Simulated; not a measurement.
## Calculated ⁹¹Zr NMR of the central transition for ZrO2 under strain

Cell: a COD entry, relaxed with PBE at fixed cell and then changed (z compressed by 1 %, ions relaxed).

```
Zr O
1.0
     5.26000    0.00000    0.00000
     0.00000    5.06800    0.00000
     0.00000    0.00000    5.02623
Zr O
4 8
Direct
  0.96898 0.73265 0.75519
  0.03102 0.26735 0.25519
  0.46898 0.26735 0.75519
  0.53102 0.73265 0.25519
  0.62906 0.92586 0.88607
  0.37094 0.07414 0.38607
  0.12906 0.07414 0.88607
  0.87094 0.92586 0.38607
  0.76560 0.45985 0.00274
  0.23440 0.54015 0.50274
  0.26560 0.54015 0.00274
  0.73440 0.45985 0.50274
```

Sites (sets of like atoms) are named by element and the number of their first atom in this list.

Level of theory: DFT, PBE, plane waves and PAW, scalar-relativistic, 420 eV cutoff, Γ-centred 6×6×6 k-points, Fermi–Dirac smearing 0.02 eV.

⁹¹Zr has I = 5/2 and Q = -176.0 mb (Pyykkö 2018); at 23.5 T its Larmor frequency is ν₀ = 93.4 MHz. Only the quadrupole interaction is simulated: positions count from each site's isotropic chemical shift, and shift anisotropy, dipolar and J coupling are left out.

(1) Simulate the second-order pattern (static powder, Gaussian broadening 10 kHz) of site Zr (7 O at 2.03–2.25 Å).

## Answers

(1) The calculation gives C_Q = -20.8 MHz and η = 0.64, so ν_Q = 3.12 MHz and the centre of gravity lies at -338 ppm (-31.6 kHz).

(offset (kHz), height): (-166.9, 0), (-160.3, 1), (-153.6, 13), (-147.0, 31), (-140.4, 37), (-133.7, 38), (-127.1, 39), (-120.5, 40), (-113.9, 42), (-107.2, 43), (-100.6, 45), (-94.0, 47), (-87.3, 49), (-80.7, 51), (-74.1, 54), (-67.5, 57), (-60.8, 61), (-54.2, 65), (-47.6, 72), (-40.9, 84), (-34.3, 99), (-27.7, 94), (-21.0, 83), (-14.4, 78), (-7.8, 76), (-1.2, 76), (5.5, 76), (12.1, 72), (18.7, 82), (25.4, 100), (32.0, 80), (38.6, 50), (45.3, 41), (51.9, 38), (58.5, 36), (65.1, 34), (71.8, 28), (78.4, 11), (85.0, 1), (91.7, 0)

Without spin–orbit coupling (the program notes it for Zr) the gradients can shift by some per cent, and by up to a factor of two, as the program warns. At this changed cell the PBE pressure is 8 GPa.

Time and hardware: the run behind this (12 atoms in its input) took 16 s (wall time) on 4 threads of AMD EPYC 9R45 (Zen 5), with a peak memory of 0.88 GiB. Command: `dft run input.yaml --threads 4 --pin off --max-ram 8192MiB --backend cpu --events-out ev --progress --plain --runs-dir out`. The host was shared, so the time is rough. The program was a development build.
